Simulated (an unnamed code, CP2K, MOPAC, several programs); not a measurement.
Energy against volume for Na3Sb built on the BiF3 prototype, at fixed shape and fractional coordinates, computed by several methods (PBE and r2SCAN, where shown, with plane waves in the unnamed code); the cell shown is that of r2SCAN. Space group Fm-3m (No. 225), cubic; conventional cell a = 7.462 Å, 25.97 Å³ an atom. Na is surrounded by 4 Na at 3.23 Å and 4 Sb at 3.23 Å; Na is surrounded by 8 Na at 3.23 Å and 6 Sb at 3.73 Å; Sb is surrounded by 14 Na at 3.23–3.73 Å. Simulation only: spin-unpolarised, and no claim that this is the phase found in nature. Energies count from each curve's lowest point; fits are third-order Birch-Murnaghan.

```xyz
4
Lattice="0.0000 3.7308 3.7308 3.7308 0.0000 3.7308 3.7308 3.7308 0.0000" Properties=species:S:1:pos:R:3 pbc="T T T"
Na    1.8654    1.8654    1.8654
Na    5.5963    5.5963    5.5963
Na    3.7308    3.7308    3.7308
Sb    0.0000    0.0000    0.0000
```

PM7 (MOPAC), on the shape of the cell shown, as a cluster of 128 atoms at the zone centre:
```csv
V (Å³/atom),E (meV/atom)
22.849,0.00
24.407,333.20
25.965,653.85
27.523,938.68
29.081,1194.13
```
The lowest point is an end point, so the minimum isn't bracketed.

PBE/DZVP (CP2K), on the shape of the cell shown:

| V (Å³/atom) | E (meV/atom) |
| --- | --- |
| 22.849 | 48.85 |
| 24.407 | 23.85 |
| 25.965 | 4.87 |
| 27.523 | 0.00 |
| 29.081 | 5.83 |

The points scatter about a smooth fit, so no fit is quoted.

PBE, on the shape of its own relaxed cell:

| V (Å³/atom) | E (meV/atom) |
| --- | --- |
| 25.091 | 7.59 |
| 25.892 | 1.89 |
| 26.693 | 0.00 |
| 27.493 | 1.37 |
| 28.294 | 5.51 |

V₀ = 26.74 Å³ an atom and B₀ = 22 GPa.

light PBE (260 eV, its own mesh), on the shape of the cell shown:
```csv
V (Å³/atom),E (meV/atom)
23.888,9.86
24.927,20.06
25.965,55.89
27.004,3.15
28.042,0.00
29.081,42.76
```
The points scatter about a smooth fit, as a low cutoff and a light mesh can make them, so no fit is quoted.

PBE/SZV (CP2K), on the shape of the cell shown:

| V (Å³/atom) | E (meV/atom) |
| --- | --- |
| 22.849 | 45.31 |
| 24.407 | 21.66 |
| 25.965 | 3.92 |
| 27.523 | 0.00 |
| 29.081 | 6.15 |

This method gives a far smaller gap than DFT in a full basis, or none.
The points scatter about a smooth fit, so no fit is quoted.

Spin-orbit coupling is left out, which matters wherever the heavy atoms make up the band edges.

Wall times, where recorded: PBE single point in the unnamed code (11 runs, 4 atoms), 0.32 to 1.2 s each on 2 threads. They ran on Arm Neoverse V2. The times give a sense of scale. The hosts were shared with other jobs. The unnamed code was a development build.
